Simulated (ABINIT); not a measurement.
# CoP (Fm-3m) in ABINIT: further runs

One crystal, CoP, is run at these levels: PBEsol+U; tasks: single point, phonons.

Program: ABINIT 10.8.3 (patched build). These are calculated values, not measurements. Logs are shortened: lines on timing, memory, paths and dates and some standing lists are left out, and cuts for length are marked. The log counts tension as positive stress, the text compression.

**1. The structure**

It takes space group Fm-3m (No. 225, cubic). The conventional cell has a = 4.622 Å, b = 4.622 Å, c = 4.622 Å, α = 90.00°, β = 90.00°, γ = 90.00°. Around Co (site symmetry m-3m) lie 6 P at 2.31 Å. P (site symmetry m-3m) has 6 Co at 2.31 Å as nearest neighbours.

The cell was built by a generator and needn't be a form met in nature.

**2. Single point, PBEsol+U, collinear spin, ferromagnetic start**

Contents of run.abi:

```
pp_dirpath "./"
pseudos "Co.GGA_PBE-dft.xml, P.GGA_PBE-dft.xml"

acell 6.1755315431 6.1755315431 6.1755315431
rprim
     0.0000000000     0.7071067812     0.7071067812
     0.7071067812     0.0000000000     0.7071067812
     0.7071067812     0.7071067812     0.0000000000
ntypat 2
znucl 27 15
natom 2
typat 1 2
xred
     0.5000000000     0.5000000000     0.5000000000
     0.0000000000     0.0000000000     0.0000000000

ecut 380.959407 eV
pawecutdg 28.0
pawxcdev 0
pawovlp 30

kptopt 1
ngkpt 8 8 8
nshiftk 1
shiftk 0.0 0.0 0.0

ixc -116133

nband 16
occopt 3
tsmear 0.05 eV

nsppol 2
spinat
     0.0000000000     0.0000000000     2.0000000000
     0.0000000000     0.0000000000     0.0000000000

usepawu 4
lpawu 2 -1
upawu 1.0 0.0 eV
jpawu 0.0 0.0 eV

nstep 100
tolvrs 1.0e-9

iomode 3
prtwf 0
prtden 0
prteig 0
prtebands 0
```

Potentials or basis: unnamed-code PAW PBE default generated set, frozen core.

On the command line:

```bash
> abinit run.abi > log 2>&1
```

run.abo:

```text
[... set-up lines left out ...]
 ETOT  1  -151.79531054097    -1.518E+02 1.012E+01 5.690E+01 7.890E-02 7.890E-02
 ETOT  2  -153.41336260960    -1.618E+00 5.039E-02 5.893E+02 1.219E-01 2.008E-01
 ETOT  3  -152.90303271787     5.103E-01 1.059E-01 1.235E+01 1.455E-01 5.537E-02
 ETOT  4  -152.96782696388    -6.479E-02 2.842E-02 2.447E+01 4.659E-02 8.782E-03
 ETOT  5  -152.94789801917     1.993E-02 5.011E-03 7.767E-02 1.426E-02 5.479E-03
 ETOT  6  -152.94829429722    -3.963E-04 2.900E-03 2.588E-02 3.507E-03 1.972E-03
 ETOT  7  -152.94840395116    -1.097E-04 1.732E-03 4.776E-02 2.693E-03 7.209E-04
 ETOT  8  -152.94836365865     4.029E-05 2.297E-03 3.722E-03 5.203E-04 2.007E-04
 ETOT  9  -152.94836401615    -3.575E-07 1.609E-03 2.903E-04 2.094E-04 8.740E-06
 ETOT 10  -152.94836381876     1.974E-07 3.643E-03 1.967E-06 1.278E-06 7.963E-06
 ETOT 11  -152.94836382776    -9.008E-09 1.748E-03 1.641E-06 6.908E-06 1.056E-06
 ETOT 12  -152.94836382574     2.027E-09 2.740E-03 4.797E-07 1.292E-07 1.111E-06
 ETOT 13  -152.94836382513     6.021E-10 9.279E-04 1.888E-08 7.685E-07 3.425E-07
 ETOT 14  -152.94836382512     1.285E-11 1.160E-03 6.382E-09 2.899E-07 5.264E-08
 ETOT 15  -152.94836382512     4.775E-12 3.293E-04 6.246E-11 4.470E-08 0.000E+00

 At SCF step   15       nres2   =  6.25E-11 < tolvrs=  1.00E-09 =>converged.

 Cartesian components of stress tensor (hartree/bohr^3)
  sigma(1 1)=  3.22623173E-04  sigma(3 2)=  0.00000000E+00
  sigma(2 2)=  3.22623173E-04  sigma(3 1)=  0.00000000E+00
  sigma(3 3)=  3.22623173E-04  sigma(2 1)=  0.00000000E+00

--- !ResultsGS
iteration_state: {dtset: 1, }
comment   : Summary of ground state results
lattice_vectors:
- [  0.0000000,   4.3667602,   4.3667602, ]
- [  4.3667602,   0.0000000,   4.3667602, ]
- [  4.3667602,   4.3667602,   0.0000000, ]
lattice_lengths: [   6.17553,    6.17553,    6.17553, ]
lattice_angles: [ 60.000,  60.000,  60.000, ] # degrees, (23, 13, 12)
lattice_volume:   1.6653596E+02
convergence: {deltae:  4.775E-12, res2:  6.246E-11, residm:  3.293E-04, diffor: null, }
etotal    :  -1.52948364E+02
entropy   :   0.00000000E+00
fermie    :   3.46850683E-01
cartesian_stress_tensor: # hartree/bohr^3
- [  3.22623173E-04,   0.00000000E+00,   0.00000000E+00, ]
- [  0.00000000E+00,   3.22623173E-04,   0.00000000E+00, ]
- [  0.00000000E+00,   0.00000000E+00,   3.22623173E-04, ]
pressure_GPa:  -9.4919E+00
xred      :
- [  5.0000E-01,   5.0000E-01,   5.0000E-01, Co]
- [  0.0000E+00,   0.0000E+00,   0.0000E+00,  P]
cartesian_forces: # hartree/bohr
- [ -0.00000000E+00,  -0.00000000E+00,  -0.00000000E+00, ]
- [ -0.00000000E+00,  -0.00000000E+00,  -0.00000000E+00, ]
force_length_stats: {min:   0.00000000E+00, max:   0.00000000E+00, mean:   0.00000000E+00, }
...

 Integrated electronic and magnetization densities in atomic spheres:
 ------------------------------------------------------------------------------------------------------------
 Radius=ratsph(iatom), smearing ratsm=  0.0000. Diff(up-dn)=approximate z local magnetic moment.
    Atom    Radius    up_density   dn_density  Total(up+dn)  Diff(up-dn)
    1 Co   2.62861     8.709533     8.709533     17.419066    -0.000000
    2  P   2.62861     2.464841     2.464841      4.929683     0.000000
 ------------------------------------------------------------------------------------------------------------
  Sum:                11.174374    11.174374     22.348748    -0.000000
 Total magnetization (from the atomic spheres):               -0.000000
 Total magnetization (exact up - dn):                         -0.000000

 ---------- DFT+U DATA ---------------------------------------------------

 ====== For Atom     1, occupations for correlated orbitals. lpawu =   2

 Atom   1. Occ. for lpawu and for spin  1 =   3.92781
 Atom   1. Occ. for lpawu and for spin  2 =   3.92781
 => On atom   1,  local Mag. for lpawu is        0.000000

 == Occupation matrix for correlated orbitals:

 Occupation matrix for spin  1
     0.87124    0.00000    0.00000    0.00000    0.00000
     0.00000    0.87124    0.00000    0.00000    0.00000
     0.00000    0.00000    0.65705    0.00000    0.00000
     0.00000    0.00000    0.00000    0.87124    0.00000
     0.00000    0.00000    0.00000    0.00000    0.65705

 Occupation matrix for spin  2
     0.87124    0.00000    0.00000    0.00000    0.00000
     0.00000    0.87124    0.00000    0.00000    0.00000
     0.00000    0.00000    0.65705    0.00000    0.00000
     0.00000    0.00000    0.00000    0.87124    0.00000
     0.00000    0.00000    0.00000    0.00000    0.65705

================================================================================

 ----iterations are completed or convergence reached----

 Mean square residual over all n,k,spin=   10.398E-07; max=  32.929E-05
 reduced coordinates (array xred) for    2 atoms
       0.500000000000      0.500000000000      0.500000000000
       0.000000000000      0.000000000000      0.000000000000
 rms dE/dt=  0.0000E+00; max dE/dt=  0.0000E+00; dE/dt below (all hartree)
    1       0.000000000000      0.000000000000      0.000000000000
    2       0.000000000000      0.000000000000      0.000000000000

 cartesian coordinates (angstrom) at end:
    1      2.31078999849400     2.31078999849400     2.31078999849400
    2      0.00000000000000     0.00000000000000     0.00000000000000

 cartesian forces (hartree/bohr) at end:
    1     -0.00000000000000    -0.00000000000000    -0.00000000000000
    2     -0.00000000000000    -0.00000000000000    -0.00000000000000
 frms,max,avg= 0.0000000E+00 0.0000000E+00   0.000E+00  0.000E+00  0.000E+00 h/b

 cartesian forces (eV/Angstrom) at end:
    1     -0.00000000000000    -0.00000000000000    -0.00000000000000
    2     -0.00000000000000    -0.00000000000000    -0.00000000000000
 frms,max,avg= 0.0000000E+00 0.0000000E+00   0.000E+00  0.000E+00  0.000E+00 e/A
 length scales=  6.175531543100  6.175531543100  6.175531543100 bohr
              =  3.267950555604  3.267950555604  3.267950555604 angstroms
 Fermi (or HOMO) energy (hartree) =   0.34685   Average Vxc (hartree)=  -0.45517
 Magnetization (Bohr magneton)=  6.68311628E-09
 Total spin up =  1.10000000E+01   Total spin down =  1.10000000E+01
 Eigenvalues (hartree) for nkpt=  29  k points, SPIN UP:
 kpt#   1, nband= 16, wtk=  0.00195, kpt=  0.0000  0.0000  0.0000 (reduced coord)
  -3.11133   -1.76857   -1.76857   -1.76857   -0.17027    0.27070    0.27070    0.27070
   0.27722    0.27722    0.40918    0.40918    0.40918    0.70710    0.73339    0.73339
      occupation numbers for kpt#   1
   1.00000    1.00000    1.00000    1.00000    1.00000    1.00000    1.00000    1.00000
   1.00000    1.00000    0.00000    0.00000    0.00000    0.00000    0.00000    0.00000
 prteigrs : prtvol=0 or 1, do not print more k-points.

 Eigenvalues (hartree) for nkpt=  29  k points, SPIN DOWN:
 kpt#   1, nband= 16, wtk=  0.00195, kpt=  0.0000  0.0000  0.0000 (reduced coord)
  -3.11133   -1.76857   -1.76857   -1.76857   -0.17027    0.27070    0.27070    0.27070
   0.27722    0.27722    0.40918    0.40918    0.40918    0.70710    0.73339    0.73339
      occupation numbers for kpt#   1
   1.00000    1.00000    1.00000    1.00000    1.00000    1.00000    1.00000    1.00000
   1.00000    1.00000    0.00000    0.00000    0.00000    0.00000    0.00000    0.00000
 prteigrs : prtvol=0 or 1, do not print more k-points.

--- !EnergyTerms
iteration_state     : {dtset: 1, }
comment             : Components of total free energy in Hartree
kinetic             :  1.94418540317936E+01
hartree             :  5.66238048504865E+01
xc                  : -8.07443657061571E+00
Ewald energy        : -9.30267060418243E+01
psp_core            :  3.93268686363504E+00
local_psp           : -1.36316575669296E+02
PAW spherical_terms :  4.47152175362087E+00
internal            : -1.52947850782200E+02
'-kT*entropy'       : -5.13034202478857E-04
total_energy        : -1.52948363816403E+02
total_energy_eV     : -4.16193700349896E+03
...

--- !EnergyTermsDC
iteration_state     : {dtset: 1, }
comment             : '"Double-counting" decomposition of free energy'
band_energy         : -1.39474428153411E+01
Ewald energy        : -9.30267060418243E+01
psp_core            :  3.93268686363504E+00
xc_dc               : -5.49031541299212E+01
PAW spherical_terms :  4.99676533253753E+00
internal            : -1.52947850790914E+02
'-kT*entropy'       : -5.13034202478857E-04
total_energy_dc     : -1.52948363825117E+02
total_energy_dc_eV  : -4.16193700373607E+03
...

--- !EnergyTermsWithPAWCore
iteration_state     : {dtset: 1, }
comment             : 'Components of total free energy, including PAW core contributions'
Total energy        : -1.72198969357954E+03
Total energy DC     : -1.72198969358825E+03
Total energy (eV)   : -4.68577266635913E+04
Total energy DC (eV): -4.68577266638284E+04
...

 Cartesian components of stress tensor (hartree/bohr^3)
  sigma(1 1)=  3.22623173E-04  sigma(3 2)=  0.00000000E+00
  sigma(2 2)=  3.22623173E-04  sigma(3 1)=  0.00000000E+00
  sigma(3 3)=  3.22623173E-04  sigma(2 1)=  0.00000000E+00

-Cartesian components of stress tensor (GPa)         [Pressure= -9.4919E+00 GPa]
- sigma(1 1)=  9.49190145E+00  sigma(3 2)=  0.00000000E+00
- sigma(2 2)=  9.49190145E+00  sigma(3 1)=  0.00000000E+00
- sigma(3 3)=  9.49190145E+00  sigma(2 1)=  0.00000000E+00

== END DATASET(S) ==============================================================
================================================================================

 -outvars: echo values of variables after computation  --------
            acell      6.1755315431E+00  6.1755315431E+00  6.1755315431E+00 Bohr
           etotal     -1.5294836383E+02
            fcart     -0.0000000000E+00 -0.0000000000E+00 -0.0000000000E+00
                      -0.0000000000E+00 -0.0000000000E+00 -0.0000000000E+00
            rprim      0.0000000000E+00  7.0710678120E-01  7.0710678120E-01
                       7.0710678120E-01  0.0000000000E+00  7.0710678120E-01
                       7.0710678120E-01  7.0710678120E-01  0.0000000000E+00
           strten      3.2262317284E-04  3.2262317284E-04  3.2262317284E-04
                       0.0000000000E+00  0.0000000000E+00  0.0000000000E+00
           xangst      2.3107899985E+00  2.3107899985E+00  2.3107899985E+00
                       0.0000000000E+00  0.0000000000E+00  0.0000000000E+00
             xred      5.0000000000E-01  5.0000000000E-01  5.0000000000E-01
                       0.0000000000E+00  0.0000000000E+00  0.0000000000E+00
 Calculation completed.
```

Wall time 54 s (1 thread of AMD EPYC 9R45 (Zen 5), shared host); peak memory 0.3 GiB.

What came out:

* Free energy: -4161.9370 eV
* Band gap on the k mesh: none (metal or under the smearing width)
* Net moment: 0.00 μB per cell

Eigenvalues of the final occupation matrices:
| site | spin | trace | eigenvalues |
| --- | --- | --- | --- |
| atom 1 | 1 | 3.93 | 0.66 0.66 0.87 0.87 0.87 |
| atom 1 | 2 | 3.93 | 0.66 0.66 0.87 0.87 0.87 |

Caveat: the cutoff is too short for stress, so the log's stress isn't used; the atomic spheres overlap; the starting moments collapsed, and a magnetic state may lie lower; the PAW data sets were made with another functional, which shifts forces and pressure a little; the U is typed as a test and isn't derived for this compound.

(Continued in part 2 of 2.)
